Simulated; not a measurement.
MgSnO3 in the ilmenite structure at its r2SCAN geometry, run at 3 levels of theory. No spin polarisation. The prototype was imposed, so other structures may be more stable.

The r2SCAN input:
```yaml
crystal:
  lattice:
    - [2.6322823493, 1.5197489229, 4.7016223576]
    - [-2.6322823493, 1.5197489229, 4.7016223576]
    - [0.0, -3.0394978459, 4.7016223575]
  atoms:
    - { symbol: Mg, position: [0.6434985894, 0.6434985894, 0.6434985894] }
    - { symbol: Mg, position: [0.3565014106, 0.3565014106, 0.3565014106] }
    - { symbol: Sn, position: [0.8523415261, 0.8523415261, 0.8523415261] }
    - { symbol: Sn, position: [0.1476584739, 0.1476584739, 0.1476584739] }
    - { symbol: O, position: [0.7566941002, 0.4482197333, 0.0489785945] }
    - { symbol: O, position: [0.0489785945, 0.7566941002, 0.4482197333] }
    - { symbol: O, position: [0.5517802667, 0.9510214055, 0.2433058998] }
    - { symbol: O, position: [0.4482197333, 0.0489785945, 0.7566941002] }
    - { symbol: O, position: [0.2433058998, 0.5517802667, 0.9510214055] }
    - { symbol: O, position: [0.9510214055, 0.2433058998, 0.5517802667] }
kpoints:
  mp_grid: { grid: [6, 6, 6] }
  band_path:
    path:
      - [0.0, 0.0, 0.0]
      - [-0.5, -0.5, -0.5]
      - [-0.5, -0.236322412, -0.763677588]
      - [-0.236322412, 0.236322412, -0.5]
      - [0.0, 0.0, -0.5]
      - [0.0, 0.368161206, -0.368161206]
      - [-0.368161206, 0.0, -0.631838794]
      - [-0.5, 0.0, -0.5]
      - [-0.036458, 0.135417, -0.21875]
    npoints: 1
hamiltonian:
  xc: r2scan
scf:
  occupations: { method: fixed }
  n_extra_bands: 6
output:
  forces: true
  stress: true
  eigenvalues: true
  write_density: true
  write_potential: true
  elf: true
  volumetric_format: npy
```

Main results, then, where recorded, the levels near the gap in eV from the Fermi energy (columns number the bands from 0), one row a point of the path (Γ, T, H₂, H₀, L, S₀, S₂, F, (-0.036, 0.135, -0.219)):
```
Crystal: 10 atoms, lattice volume = 112.850 Å³
Symmetry: 6 space group operations
Space group: R-3 (ITA 148)
```
```
Basis set: ecut = 500 eV, 2843 PW (Γ)
k-points: 40 of 216
SCF 1 converged in 7 iterations: F = -19349.081967 eV  dr2 = 1.68e-8
Free energy (F): -19349.081967 eV
Fermi energy:    7.731357 eV
--- Forces (eV/Å), atoms counted from 1 ---
  atom   1  Mg      0.00000      0.00000    -0.00406
  atom   2  Mg      0.00000      0.00000      0.00406
  atom   3  Sn      0.00000      0.00000    -0.00261
  atom   4  Sn      0.00000      0.00000      0.00261
  atom   5  O       0.00163      0.00262    -0.00330
  atom   6  O     -0.00309      0.00010    -0.00330
  atom   7  O     -0.00146      0.00272      0.00330
  atom   8  O       0.00146    -0.00272    -0.00330
  atom   9  O     -0.00163    -0.00262      0.00330
  atom  10  O       0.00309    -0.00010      0.00330
--- Stress (GPa, compression-positive) ---
        0.025180       0.000002       0.000000
       -0.000002       0.025180       0.000000
        0.000000       0.000000      -0.008135
  P = ⅓ Tr σ = 0.0141 GPa (0.141 kbar)
```
```tsv
band_39	band_40	band_41	band_42	band_43	band_44
-0.221	-0.221	-0.201	3.538	6.835	8.802
-0.413	-0.096	-0.096	5.546	6.654	7.893
-0.337	-0.298	-0.233	6.294	6.636	8.438
-0.337	-0.298	-0.233	6.294	6.636	8.438
-0.528	-0.165	-0.111	6.000	6.421	8.563
-0.406	-0.305	-0.129	6.244	6.543	8.570
-0.406	-0.305	-0.129	6.244	6.543	8.570
-0.620	-0.266	-0.099	6.276	6.643	8.899
-0.254	-0.166	0.004	4.994	6.781	9.025
```

The r2SCAN gap is indirect, 3.53 eV (k = (-0.036, 0.135, -0.219) to Γ), below the direct gap of 3.74 eV at Γ.

Q: In the first input these blocks are replaced (the band path and keys that only write files left aside):
```yaml
kpoints:
  mp_grid: { grid: [4, 4, 4] }
hamiltonian:
  xc: hse06
```
What comes out?

A:
```
Basis set: ecut = 420 eV, 2229 PW (Γ)
k-points: 14 of 64
SCF 1 stopped early in 2 iterations: F = -19306.312336 eV  dr2 = 1.06e-4
Exchange kernel: α = 0.2500, screened, ω = 0.2079 Å⁻¹, Wigner–Seitz truncation, v(0) = 1045.7194 eV·Å³, q-mesh 4×4×4
SCF 2 stopped early in 6 iterations: F = -19314.222910 eV  dr2 = 8.50e-6
hybrid outer 1: dexx = +3.440e-2 eV, tail = 2.04e-4 eV
SCF 3 converged in 4 iterations: F = -19314.222074 eV  dr2 = 3.59e-9
hybrid outer 2: dexx = +1.966e-6 eV, tail = 6.78e-8 eV, Δε = 2.49e-3 eV, ΔF = 9.65e-3 eV/Å
SCF 4 converged in 2 iterations: F = -19314.222074 eV  dr2 = 2.94e-10
hybrid outer 3: dexx = +1.266e-9 eV, tail = 7.90e-10 eV, Δε = 9.89e-5 eV, ΔF = 3.11e-5 eV/Å
Free energy (F): -19314.222074 eV
Fermi energy:    6.899901 eV
--- Forces (eV/Å), atoms counted from 1 ---
  atom   1  Mg      0.00000      0.00000    -0.00960
  atom   2  Mg      0.00000      0.00000      0.00960
  atom   3  Sn      0.00000      0.00000    -0.02116
  atom   4  Sn      0.00000      0.00000      0.02116
  atom   5  O       0.10205      0.05419      0.14480
  atom   6  O     -0.09795      0.06128      0.14480
  atom   7  O       0.00409      0.11547    -0.14480
  atom   8  O     -0.00409    -0.11547      0.14480
  atom   9  O     -0.10205    -0.05419    -0.14480
  atom  10  O       0.09795    -0.06128    -0.14480
--- Stress (GPa, compression-positive) ---
       -1.265332      -0.000002       0.000000
        0.000002      -1.265332       0.000000
        0.000000       0.000000      -0.962626
  P = ⅓ Tr σ = -1.1644 GPa (-11.644 kbar)
```
```tsv
band_39	band_40	band_41	band_42	band_43	band_44
-0.189	-0.189	-0.173	4.559	7.995	9.854
-0.400	-0.060	-0.060	6.687	7.764	9.025
-0.317	-0.273	-0.227	7.483	7.858	9.482
-0.317	-0.273	-0.227	7.483	7.858	9.482
-0.550	-0.169	-0.084	7.185	7.595	9.604
-0.403	-0.303	-0.103	7.424	7.759	9.605
-0.403	-0.303	-0.103	7.424	7.759	9.605
-0.593	-0.235	-0.088	7.471	7.855	9.974
-0.260	-0.129	0.047	6.083	7.976	10.083
```
The HSE06 gap is indirect, 4.51 eV (k = (-0.036, 0.135, -0.219) to Γ), below the direct gap of 4.73 eV at Γ. With the atoms held, the mean pressure is -1.2 GPa (compression positive). The stress of a hybrid is loosely converged here.

Q: In the first input these blocks are replaced (the band path and keys that only write files left aside):
```yaml
kpoints:
  mp_grid: { grid: [4, 4, 4] }
hamiltonian:
  xc: pbe0
```
What comes out?

A:
```
Basis set: ecut = 420 eV, 2229 PW (Γ)
k-points: 14 of 64
SCF 1 stopped early in 2 iterations: F = -19306.311981 eV  dr2 = 1.06e-4
Exchange kernel: α = 0.2500, full range, Wigner–Seitz truncation, v(0) = 12945.8339 eV·Å³, q-mesh 4×4×4
SCF 2 stopped early in 6 iterations: F = -19313.604759 eV  dr2 = 1.03e-5
hybrid outer 1: dexx = +4.479e-2 eV, tail = 2.45e-4 eV
SCF 3 converged in 5 iterations: F = -19313.604201 eV  dr2 = 3.76e-10
hybrid outer 2: dexx = +3.038e-6 eV, tail = 7.80e-8 eV, Δε = 2.92e-3 eV, ΔF = 8.72e-3 eV/Å
SCF 4 converged in 2 iterations: F = -19313.604201 eV  dr2 = 2.30e-10
hybrid outer 3: dexx = +1.579e-9 eV, tail = 5.95e-10 eV, Δε = 4.42e-5 eV, ΔF = 4.66e-5 eV/Å
Free energy (F): -19313.604201 eV
Fermi energy:    6.502369 eV
--- Forces (eV/Å), atoms counted from 1 ---
  atom   1  Mg      0.00000      0.00000    -0.01348
  atom   2  Mg      0.00000      0.00000      0.01348
  atom   3  Sn      0.00000      0.00000    -0.00856
  atom   4  Sn      0.00000      0.00000      0.00856
  atom   5  O       0.10625      0.05607      0.14762
  atom   6  O     -0.10168      0.06398      0.14762
  atom   7  O       0.00457      0.12005    -0.14762
  atom   8  O     -0.00457    -0.12005      0.14762
  atom   9  O     -0.10625    -0.05607    -0.14762
  atom  10  O       0.10168    -0.06398    -0.14762
--- Stress (GPa, compression-positive) ---
       -1.298382      -0.000002       0.000000
        0.000002      -1.298382       0.000000
        0.000000       0.000000      -1.010095
  P = ⅓ Tr σ = -1.2023 GPa (-12.023 kbar)
```
```tsv
band_39	band_40	band_41	band_42	band_43	band_44
-0.186	-0.186	-0.168	5.283	8.762	10.623
-0.402	-0.059	-0.059	7.450	8.525	9.791
-0.322	-0.275	-0.230	8.255	8.633	10.235
-0.322	-0.275	-0.230	8.255	8.633	10.235
-0.556	-0.173	-0.086	7.954	8.366	10.363
-0.407	-0.306	-0.104	8.194	8.533	10.362
-0.407	-0.306	-0.104	8.194	8.533	10.362
-0.597	-0.237	-0.091	8.244	8.630	10.730
-0.264	-0.128	0.048	6.835	8.752	10.842
```
PBE0 gives an indirect gap of 5.23 eV, from k = (-0.036, 0.135, -0.219) to Γ; the least direct gap is 5.45 eV at Γ. The mean pressure at these positions is -1.2 GPa, compression counted positive. (The program warns that its thresholds are loose for a hybrid's stress.)

Small level splittings and stresses of the hybrids carry the error of their coarser meshes.

Totals of different functionals can't be compared.

No spin-orbit coupling is included; it can move band edges with weight on the heavy atoms by tenths of an eV.

The meshes of the hybrids are coarse, so their gaps aren't converged to the digits shown.

Wall time of the runs with 10 atoms in the input: PBE band structure, 8 s on 2 threads; r2SCAN single point, 11 s on 2 threads; PBE relaxation, 44 s on 2 threads; r2SCAN relaxation, 50 s on 2 threads; HSE06 single point, 74 s on one NVIDIA H100 GPU, with 2 threads; PBE0 single point, 83 s on one NVIDIA H100 GPU, with 2 threads. They ran on 2 threads of AMD EPYC 7R13 (Zen 3), plus one NVIDIA H100 GPU for 2 of the runs. The times give a sense of scale, and aren't a controlled comparison. The hosts were shared, so the times are rough. The program was a development build.
